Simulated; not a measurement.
# Cs2ZrCl6: the cost of one run

Computed with an electronic-structure code (reference: DFT PBE, plane waves, PAW, scalar-relativistic, no spin polarisation, unless a step's input says otherwise).

## 1. The starting structure

The structure is cubic, space group Fm-3m (No. 225). Conventional cell: a = 9.852 Å, b = 9.852 Å, c = 9.852 Å, α = 90.00°, β = 90.00°, γ = 90.00°. Around Zr (site symmetry m-3m) lie 6 Cl at 2.32 Å. Cs (site symmetry -43m) has 12 Cl at 3.49 Å as nearest neighbours. Cl (site symmetry 4mm) is surrounded by 1 Zr at 2.32 Å.

Coordinates:

```cif
data_structure
_symmetry_space_group_name_H-M 'P 1'
_symmetry_Int_Tables_number 1
_cell_length_a 6.9665
_cell_length_b 6.9665
_cell_length_c 6.9665
_cell_angle_alpha 60.000
_cell_angle_beta 60.000
_cell_angle_gamma 60.000
_cell_volume 239.08
loop_
_atom_site_label
_atom_site_type_symbol
_atom_site_fract_x
_atom_site_fract_y
_atom_site_fract_z
_atom_site_occupancy
Zr1 Zr 0.00000 0.00000 0.00000 1
Cs1 Cs 0.25000 0.25000 0.25000 1
Cs2 Cs 0.75000 0.75000 0.75000 1
Cl1 Cl 0.76500 0.23500 0.23500 1
Cl2 Cl 0.23500 0.76500 0.23500 1
Cl3 Cl 0.23500 0.76500 0.76500 1
Cl4 Cl 0.76500 0.23500 0.76500 1
Cl5 Cl 0.23500 0.23500 0.76500 1
Cl6 Cl 0.76500 0.76500 0.23500 1
```

## 2. Reference

input.yaml reads:

```yaml
crystal:
  lattice:
    - [0.0, 4.926091, 4.926091]
    - [4.926091, 0.0, 4.926091]
    - [4.926091, 4.926091, 0.0]
  atoms:
    - { symbol: Zr, position: [0.0, 0.0, 0.0] }
    - { symbol: Cs, position: [0.25, 0.25, 0.25] }
    - { symbol: Cs, position: [0.75, 0.75, 0.75] }
    - { symbol: Cl, position: [0.765, 0.235, 0.235] }
    - { symbol: Cl, position: [0.235, 0.765, 0.235] }
    - { symbol: Cl, position: [0.235, 0.765, 0.765] }
    - { symbol: Cl, position: [0.765, 0.235, 0.765] }
    - { symbol: Cl, position: [0.235, 0.235, 0.765] }
    - { symbol: Cl, position: [0.765, 0.765, 0.235] }
  symmetry: { tolerance: 0.0003 }
kpoints:
  mp_grid: { grid: [3, 3, 3], shift: [0, 0, 0] }
magnetization:
  spin_polarized: false
scf:
  occupations: { method: fermi_dirac }
hamiltonian:
  pseudopotentials: { kind: paw }
  xc: pbe
basis:
  ecutwfc: 420
output:
  forces: true
  stress: true
  eigenvalues: true
```

Launch:

```
dft run input.yaml --threads 1 --pin off --max-ram 2560MiB --backend cpu --events-out ev --progress --plain --runs-dir out
```

What time and memory should one allow on 1 thread of Intel Xeon Platinum 8488C (Sapphire Rapids), shared host?

About 2.4 s, with a peak of 0.53 GiB.
